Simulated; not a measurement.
In TlCl (CsCl type) the Tl atom of the primitive cell, with all its periodic images, is moved by 0.06 Å along [111].

```
CELL_PARAMETERS angstrom
3.90000 0.00000 0.00000
0.00000 3.90000 0.00000
0.00000 0.00000 3.90000
ATOMIC_POSITIONS crystal
Tl 0.00888 0.00888 0.00888
Cl 0.50000 0.50000 0.50000
```

All numbers below come from HSE06, plane waves, all-electron PAW datasets generated for the crystal, point nucleus in a development build.

Cutoff 270 eV; exchange singularity: regularized; k-mesh 4×4×4 Γ-centred; Fermi–Dirac smearing of 0.05 eV; no spin polarisation; no spin–orbit coupling.

(1) What force results?

Results:

(1) The force on it along the displacement is 0.0005 eV/Å, a force constant of -0.01 eV/Å².

```csv
atom,Fx (eV/Å),Fy (eV/Å),Fz (eV/Å)
Tl1,0.0003,0.0003,0.0003
Cl2,-0.0003,-0.0003,-0.0003
```

Where the force pushes the moved atom further off its site, the soft mode may be real or faked by the k-mesh. The k-mesh is modest, so these values aren't fully converged in k. Spin–orbit coupling is left out, which matters for 6p elements such as Tl, Pb and Bi.
